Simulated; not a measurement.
# What a trial cell of ZrTa₃ relaxes into

Theory: DFT PBE, scalar-relativistic, plane waves, PAW.

The start puts ZrTa₃ on the Li3N structure type (P6/mmm, No. 191), with Zr in place of N, Ta in place of Li, at a guessed volume.

The final relaxation ran on this input, with the default PAW datasets:

```yaml
crystal:
  lattice:
    - [4.8092101744, 0.0, 0.0]
    - [-2.4046050872, 4.1648981832, 0.0]
    - [0.0, 0.0, 5.0510452292]
  atoms:
    - { symbol: Zr, position: [0.0, 0.0, 0.0] }
    - { symbol: Ta, position: [0.0, 0.0, 0.5] }
    - { symbol: Ta, position: [0.3333333333, 0.6666666667, 0.0] }
    - { symbol: Ta, position: [0.6666666667, 0.3333333333, 0.0] }
basis:
  ecutwfc: 420
kpoints:
  mp_grid: { grid: [12, 12, 10] }
hamiltonian:
  xc: pbe
scf:
  occupations: { method: gaussian, width: 0.1 }
output:
  forces: true
  stress: true
  eigenvalues: true
  write_density: true
  write_potential: true
  elf: true
  volumetric_format: npy
relax:
  adjacent_minimum: "off"
  f_tol: 0.01
  max_steps: 80
  cell: { stress_tol: 0.05 }
```

Launched as:

```bash
dft run input.yaml --threads 1 --pin off --max-ram 2560MiB --backend cpu --events-out ev --progress --plain --runs-dir out
```

Time: 77 s on 1 thread of Arm Neoverse V2, on a shared host, peak memory 0.56 GiB.

The program printed at the end:

```
SCF converged after 8 iterations
Free energy (F): -33973.147436 eV
Harris-Foulkes:  -33973.147436 eV  (|F-HF|=1.46e-11)
Internal energy: -33973.113389 eV  (E = F + TS)
E sigma→0 (E₀):  -33973.130412 eV
Entropy (-TS):   -0.034048 eV (-8.512 meV/atom)
Fermi energy:    12.430064 eV
--- Per-component energies (eV) ---
  E_band       = -687.091434
  E_kinetic    = 1429.361812
  E_local      = -3740.381362  (includes V_loc(G=0)·N_el)
  E_nonlocal   = 127.447178
  E_hartree    = 1355.851209
  E_xc         = -812.253747
  E_vxc        = -796.864860  (∫ρ·V_xc dr)
  E_paw        = -28143.699798  (= ΣΔE_a)
  E_vpaw       = -418.357106  (= ΣTr[D̂ρ^β])
  E_aug_tail   = 0.000482  (compensation charges beyond the density's cutoff)
  E_ewald      = -4189.439163
  E_smearing   = -0.034048  (= −TS)
  E_closure    = 0.000000  (closes the sum)
  Σ components = -33973.147436   (vs F -33973.147436, Δ=0.00e0)
--- Forces (eV/Å), atoms counted from 1 ---
  atom   1  Zr     0.00000000     0.00000000     0.00000000
  atom   2  Ta     0.00000000     0.00000000     0.00000000
  atom   3  Ta     0.00000000     0.00000000     0.00000000
  atom   4  Ta     0.00000000     0.00000000     0.00000000
  max |Σ_I F_I| component: 2.10e-30 eV/Å
--- Stress (GPa, compression-positive) ---
       -0.013834       0.000000       0.000000
        0.000000      -0.013834       0.000000
        0.000000       0.000000       0.036347
  P = ⅓ Tr σ = 0.0029 GPa (0.029 kbar)
--- Relaxed structure (3 steps of the walk, 2 accepted, 1 SCFs on fresh bases) ---
  F+E_penalty+E_count = -33973.14743628 eV   max|allowed force component| = 5.551e-17 eV/Å   (the final SCF, on the basis selected at the relaxed cell)
  cell:  # Å, volume = 101.5821 Å³
    - [4.816205, 0.000000, 0.000000]
    - [-2.408103, 4.170956, 0.000000]
    - [0.000000, 0.000000, 5.056809]
  atoms:
    - { symbol: Zr, position: [0.000000, 0.000000, 0.000000] }
    - { symbol: Ta, position: [0.000000, 0.0, 0.5] }
    - { symbol: Ta, position: [0.333333, 0.666667, 0.000000] }
    - { symbol: Ta, position: [0.666667, 0.333333, 0.000000] }
```

Total energies depend on the potentials used, so only differences within one code and one set of settings carry meaning.

The result has space group P6/mmm (No. 191). Around Zr lie 2 Ta at 2.53 Å and 6 Ta at 2.78 Å; around Ta on Wyckoff site b (1 atom of the primitive cell) lie 2 Zr at 2.53 Å; Ta on Wyckoff site c (2 atoms of the primitive cell) is coordinated by 3 Ta at 2.78 Å and 3 Zr at 2.78 Å.

Against the elements it lies at 1.86 eV/atom. The zero of energy is the elements' standard structures at the same level; no fitted shifts are applied.

For metals, differences of a few meV/atom aren't resolved. Spin–orbit coupling is left out.

Symmetry constrained the relaxation, so the result can be a saddle point.